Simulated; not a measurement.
4 guesses for AlGeIr₃ and where they end

The calculation used DFT PBE, scalar-relativistic, plane waves, PAW. Settings: cutoff 420 eV, Γ-centred meshes spaced at most about 0.3 Å⁻¹, and about 0.25 Å⁻¹ or finer for metals (2π included), Gaussian smearing. Collinear spin in cells that started with moments and kept them past the coarse steps, no spin elsewhere.

Each guess was relaxed in cell and atoms at zero pressure, within the symmetry of its start. Temperature and zero-point effects are left out. Coordination counts Al or Ir atoms around Ge (for each partner element, those within 1.25 times its shortest distance or 1.15 times the sum of covalent radii, where it is the nearest in units of that sum or under 1.3; a plus sign parts groups by distance over the sum of covalent radii; the shortest distance is added where it exceeds 1.18 times the sum of covalent radii).

| guess | made from | start group | V start (Å³/atom) | end group | V end (Å³/atom) | coordination at the end | gap on mesh (eV) | E over the lowest end (meV/atom) |
| --- | --- | --- | --- | --- | --- | --- | --- | --- |
| 1 | RbBiO3 type | Pm-3m | 12.6 | Pm-3m (antiperovskite) | 18.4 | Ge 6 | 0 | 1058 |
| 2 | random cell | P6/mmm | 15.6 | ? | ? | ? | ? | ? |
| 3 | CdNi3N type | Pm-3m | 13.4 | Pm-3m (antiperovskite) | 18.2 | Ge 12 from 3.2 Å | 0 | 1198 |
| 4 | GaNi3As type | P-6m2 | 14.1 | P-6m2 | 16.2 | Ge 3+6 | 0 | 0 |

Guess 2 as it starts:

```
Al Ge Ir
1.0
     4.50710    0.00000    0.00000
    -2.25355    3.90326    0.00000
     0.00000    0.00000    4.42344
Al Ge Ir
1 1 3
Direct
  0.00000 0.00000 0.00000
  0.00000 0.00000 0.50000
  0.50000 0.00000 0.50000
  0.00000 0.50000 0.50000
  0.50000 0.50000 0.50000
```

Question: Predict the end of this guess and its energy over the lowest end.

Answer: It ends in space group P6/mmm (No. 191), with a = 5.146 Å, c = 5.033 Å, 23.1 Å³/atom and no gap. It lies 1.14 eV/atom over the lowest end, above guess 1 and below guess 3. Counting Al or Ir atoms around Ge, this end has Ge 8 and the lowest (guess 4) has Ge 3+6.

```
Al Ge Ir
1.0
     5.14567    0.00000    0.00000
    -2.57283    4.45628    0.00000
     0.00000    0.00000    5.03343
Al Ge Ir
1 1 3
Direct
  0.00000 0.00000 0.00000
  0.00000 0.00000 0.50000
  0.50000 0.00000 0.50000
  0.00000 0.50000 0.50000
  0.50000 0.50000 0.50000
```

The zero of energy is the elements' standard structures at the same level; no fitted shifts are applied.

Question: Is the lowest end bound against the elements?

Answer: Yes: its formation energy is −0.14 eV/atom. Whether it is stable depends on the other phases of the system, which aren't compared here.

Spin–orbit coupling, which can matter for Ir, is left out. The zero gap of Pm-3m at 18.4 Å³/atom may come from the functional, which often closes small gaps, or the cell may be a true semimetal. Cells relaxed within their symmetry can be saddle points. A lower structure may well exist outside this small set. Some types were kept out of the candidates beforehand, so the set may lack a known form.

Cost: 4 of the runs behind this (PBE cell relaxation; inputs of 5 atoms) needed 12 s to 2.9 min of wall time each, on one thread of Intel Xeon Gold 6455B (Sapphire Rapids). Launch command: `dft run input.yaml --threads 1 --pin off --max-ram 2560MiB --backend cpu --events-out ev --progress --plain --runs-dir out`. The hosts were shared with other jobs. The program was a development build.
